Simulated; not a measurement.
System: NiF$_{2}$, 6 atoms in the cell.

All numbers below come from a development build, PBE, plane waves, PAW datasets (generated soft set 1).

Cutoff 420 eV; k-mesh 6×6×9 Γ-centred; fixed occupations; starting moments Ni1 2, Ni2 -2 μB.

```xyz
6
Lattice="4.6500 0.0000 0.0000 0.0000 4.6500 0.0000 0.0000 0.0000 3.0840" Properties=species:S:1:pos:R:3:forces:R:3 pbc="T T T" pressure_GPa=4.06
Ni    0.0000    0.0000    0.0000    0.0000    0.0000    0.0000
Ni    2.3250    2.3250    1.5420    0.0000    0.0000    0.0000
F     1.4136    1.4136    0.0000   -0.0574   -0.0574    0.0000
F     3.2364    3.2364    0.0000    0.0574    0.0574    0.0000
F     3.7386    0.9114    1.5420   -0.0574    0.0574    0.0000
F     0.9114    3.7386    1.5420    0.0574   -0.0574    0.0000
```

Forces are in eV/Å.

```json
{
 "Largest force": "0.081 eV/Å on F3 and F4 and F5 and F6",
 "Net moment": "0.00 μB",
 "Gap on the mesh": "1.38 eV",
 "Valence electrons": "64",
 "Irreducible k-points": "65",
 "CPU time": "of the order of 40 core-seconds on a shared host"
}
```

The stress includes the program's correction for the finite plane-wave basis.

A gap read on the mesh is an upper bound of this method's gap, since the mesh can miss a band edge. One magnetic order was tried; another may lie lower. Semilocal functionals give gaps that mostly lie well below measured ones.
